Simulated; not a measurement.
Computed with DFT PBE, scalar-relativistic, plane waves, PAW, and for the lanthanide a 4f-in-core norm-conserving potential. All cells share a 690 eV cutoff and Γ-centred k meshes spaced at most about 0.3 Å⁻¹ (about 0.25 or finer for metals, 2π included). No spin polarisation.

These are static total energies at zero pressure.

Task: Order these relaxed structures of Ba2Ho3Te by energy, lowest first, with the energy over the lowest of them.
A.

```xyz
6
Lattice="4.0793 0.0000 0.0000 0.0000 5.6398 0.0000 0.0000 0.0000 9.8138" Properties=species:S:1:pos:R:3 pbc="T T T"
Ba    0.0000    0.0000    0.0847
Ba    0.0000    2.8199    4.7814
Ho    2.0396    2.8199    8.1656
Ho    2.0396    2.8199    1.7799
Ho    2.0396    0.0000    6.4738
Te    2.0396    0.0000    3.2490
```

B.

```xyz
6
Lattice="3.4896 2.0147 5.3241 -3.4896 2.0147 5.3241 0.0000 -4.0294 5.3241" Properties=species:S:1:pos:R:3 pbc="T T T"
Ba    0.0000    0.0000    9.9593
Ba    0.0000    0.0000    6.0131
Ho   -1.7448    1.0073    2.6621
Ho    1.7448    1.0073    2.6621
Ho    0.0000   -2.0147    2.6621
Te    0.0000    0.0000    0.0000
```

C.

```xyz
6
Lattice="6.0240 0.0000 0.0000 -3.0120 5.2169 0.0000 0.0000 0.0000 6.9157" Properties=species:S:1:pos:R:3 pbc="T T T"
Ba    0.0000    3.4779    4.1762
Ba    3.0120    1.7390    4.1762
Ho    0.0000    3.4779    0.6810
Ho    3.0120    1.7390    0.6810
Ho    0.0000    0.0000    0.5001
Te    0.0000    0.0000    4.0357
```

D.

```xyz
6
Lattice="5.5228 0.0000 0.0000 -2.7614 4.7829 0.0000 0.0000 0.0000 9.8579" Properties=species:S:1:pos:R:3 pbc="T T T"
Ba    2.7614    1.5943    8.1582
Ba    0.0000    3.1886    1.6998
Ho    2.7614    1.5943    4.3076
Ho    0.0000    3.1886    5.5504
Ho    0.0000    0.0000    4.9290
Te    0.0000    0.0000    0.0000
```

Result: D (0 meV/atom), B (23 meV/atom), A (115 meV/atom), C (156 meV/atom). Forms: D P-3m1; B R-3m; A Pmm2; C P6mm. Counting Ba or Ho atoms around Te (for each partner element, those within 1.25 times its shortest distance or 1.15 times the sum of covalent radii, where it is the nearest in units of that sum or under 1.3; a plus sign parts groups by distance over the sum of covalent radii): D has Te 6; B has Te 6+6; A has Te 9; C has Te 8. All come from invented guesses.

The k mesh leaves some 4 meV/atom of noise in the energy of each metallic cell. Spin–orbit coupling, which can matter for Te, is left out. Cells relaxed within their symmetry can be saddle points. Some candidate types were left out of the draw beforehand, so a known form may be missing.

The lanthanide is trivalent by construction, without f bands, f moments or other valences.
